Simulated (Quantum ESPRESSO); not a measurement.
Crystal: CuO.

```
Cu O
1.0
     2.83633    0.00000    0.00000
    -1.41816    2.45633    0.00000
     0.00000    0.00000    2.76811
Cu O
1 1
Direct
  0.00000 0.00000 0.00000
  0.66667 0.33333 0.50000
```

Measurements of this composition are mostly on another form, of space group No. 15.

Base run:

- Program: Quantum ESPRESSO 7.5
- Functional: LDA
- Potentials or basis: SSSP 1.3 efficiency PBE
- Cutoff: 748 eV
- Density cutoff: 5987 eV
- k mesh: 11 × 11 × 10
- Occupations: fermi-dirac, width 0.05 eV
- Spin: no spin polarisation
- Hubbard terms: Cu d U = 3 eV

Its results: band gap on the k mesh none (metal or under the smearing width); pressure -14.1 GPa.

After a change of settings the same cell gave: band gap on the k mesh none (metal or under the smearing width); pressure -15.0 GPa. Which change was it?
A. hubbard terms from Cu d U = 3 eV to Cu d U = 5 eV
B. hubbard terms from Cu d U = 3 eV to none
C. functional from LDA to PBE; hubbard terms from Cu d U = 3 eV to none; hubbard projectors from ortho-atomic to none
D. hubbard terms from Cu d U = 3 eV to Cu d U = 2 eV

D.

Caveats: the potentials were made for another functional, which shifts forces and pressure; an odd number of electrons without spin polarisation forces a metal; a magnetic or distorted state may lie lower; the run has no spin polarisation; U without spin polarisation on a metal has little footing.

Not every run made on this cell is shown here.

Timing: 9 timed runs behind this (inputs of 2 atoms) needed 27 to 65 s of wall time each (median 63 s), on one thread of Intel Xeon Platinum 8259CL (Skylake/Cascade Lake) or Intel Xeon at 2.7 GHz. Among them: PBE single point, 27 s. The hosts were shared with other jobs.
